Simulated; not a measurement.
The calculation used DFT PBE, scalar-relativistic, plane waves, PAW. Settings: cutoff 420 eV, Γ-centred meshes spaced at most about 0.3 Å⁻¹, and about 0.25 Å⁻¹ or finer for metals (2π included), Gaussian smearing. No spin polarisation.

These are static total energies at zero pressure.

Question: Order these relaxed structures of Ta₂SiO₃ by energy, lowest first, with the energy over the lowest of them.
A. Space group R-3m (No. 166), trigonal, a = 4.863 Å, c = 14.400 Å. Around Ta lie 3 O at 1.88 Å, 3 Si at 3.03 Å, 6 Ta at 3.62–3.77 Å and 1 Si at 3.66 Å; Si is surrounded by 6 O at 2.78 Å, 6 Ta at 3.03 Å and 2 Ta at 3.66 Å; O is surrounded by 2 Ta at 1.88 Å, 4 O at 2.43 Å and 2 Si at 2.78 Å.
B. Space group Amm2 (No. 38), orthorhombic, a = 3.035 Å, b = 6.753 Å, c = 8.281 Å. Around Ta on its first site lie 4 O at 2.11–2.14 Å, 2 Si at 2.53 Å and 2 Ta at 3.03 Å; Ta on its second site is surrounded by 5 O at 2.02–2.10 Å, 1 Si at 2.64 Å and 2 Ta at 3.03 Å; around Si lie 3 Ta at 2.53–2.64 Å; O on a site of symmetry m has 3 Ta at 2.02–2.11 Å; 1 more site not described.

Answer: B (0 meV/atom), A (485 meV/atom). Both come from invented guesses. The lowest form computed isn't among them: it has space group P-1 (No. 2), 14.3 Å³/atom and lies 188 meV/atom below the best shown.

These runs have no spin–orbit coupling, which can matter for Ta. Cells relaxed within their symmetry can be saddle points. Some structure types and database cells were kept out of the candidates from the start, so a known form may be missing.
